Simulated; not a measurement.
The cell is CdSiN2, ordered on the wurtzite lattice (Pmc2_1) with 8 atoms a cell; cell and atoms were relaxed with r2SCAN. The symmetry is Pmc2_1 (No. 26, orthorhombic); a = 3.022 Å, b = 5.950 Å, c = 5.273 Å in the conventional setting, 11.85 Å³ an atom. Cd has 4 N at 2.24–2.28 Å; Si has 4 N at 1.73–1.79 Å; N has 2 Si at 1.79 Å and 2 Cd at 2.24–2.28 Å; N has 2 Si at 1.73 Å and 2 Cd at 2.25 Å.

```
Cd Si N
1.0
     3.02221    0.00000    0.00000
     0.00000    5.95046    0.00000
     0.00000    0.00000    5.27274
Cd Si N
2 2 4
Direct
  0.00000 0.33446 0.00301
  0.00000 0.66554 0.50301
  0.50000 0.85379 0.99926
  0.50000 0.14621 0.49926
  0.00000 0.29401 0.57283
  0.50000 0.90112 0.67490
  0.50000 0.09888 0.17490
  0.00000 0.70599 0.07283
```

The questions ask for values computed with an electronic-structure code on this geometry. All values are calculated for a non-magnetic cell, which may be hypothetical.

Given (8×4×6 mesh): With PBE the gap is 1.19 eV and direct, at Γ.

**Question.** What does PBE+SOC give for the gap (8×4×6 mesh)?

**Answer.** The PBE+SOC gap is indirect, 1.188 eV (Y–Γ (0.82 of the way from Y) to Γ), below the direct gap of 1.188 eV at Γ. Least and direct gap differ so little that the kind isn't settled. The gap differs by 0.00 eV from PBE's.

**Question.** How does the gap change from PBE to r2SCAN (8×4×6)?

**Answer.** The r2SCAN gap is indirect, 1.535 eV (Y–Γ (0.82 of the way from Y) to Γ), below the direct gap of 1.536 eV at Γ. Least and direct gap differ so little that the kind isn't settled. The gap differs by +0.35 eV from PBE's.

**Question.** Estimate the gap with HSE06 on 6×4×4.

**Answer.** HSE06 gives an indirect gap of 2.412 eV, from Y–Γ (0.82 of the way from Y) to Γ; the least direct gap is 2.413 eV at Γ. Least and direct gap differ so little that the kind isn't settled. The gap differs by +1.22 eV from PBE's.

**Question.** How does the gap change from PBE to PBE0 (6×4×4)?

**Answer.** The PBE0 gap is indirect, 3.133 eV (Y–Γ (0.82 of the way from Y) to Γ), below the direct gap of 3.134 eV at Γ. Least and direct gap differ so little that the kind isn't settled. The gap differs by +1.94 eV from PBE's.

**Question.** How strongly does the crystal screen a field with clamped ions (r2SCAN)?

**Answer.** ε∞: 5.22, 5.78 and 5.47 along x, y and z. Born charges, averaged over directions: Cd +2.16, Si +3.28, N -2.77 to -2.67 e.

Only the levels marked +SOC include spin-orbit coupling.

Where an edge lies off the special points, it is a point of the mesh or the k point where a search put PBE's edge or least direct gap, reused for the other functionals, whose own edges may lie a little apart.

The meshes of the hybrids are coarse, so their gaps aren't converged to the digits shown.

Timing: 8 timed runs behind this (inputs of 8 atoms) took 11 s to 4.7 min of wall time each (median 65 s), on 2 threads of AMD EPYC 7R13 (Zen 3), plus one NVIDIA H100 GPU for 3 of the runs. Of these: PBE band structure, 15 s on 2 threads; r2SCAN single point, 21 s on 2 threads; PBE relaxation, 65 s on 2 threads; r2SCAN relaxation, 65 s on 2 threads; PBE0 single point, 1.7 min on one NVIDIA H100 GPU, with 2 threads; HSE06 single point, 1.7 min on one NVIDIA H100 GPU, with 2 threads. Launch command of the longest: `dft run input.yaml --threads 2 --pin off --max-ram 29491MiB --backend cpu --events-out ev --progress --plain --runs-dir out`. Each time covers all that its run computed. The hosts were shared with other jobs. The program was a development build.
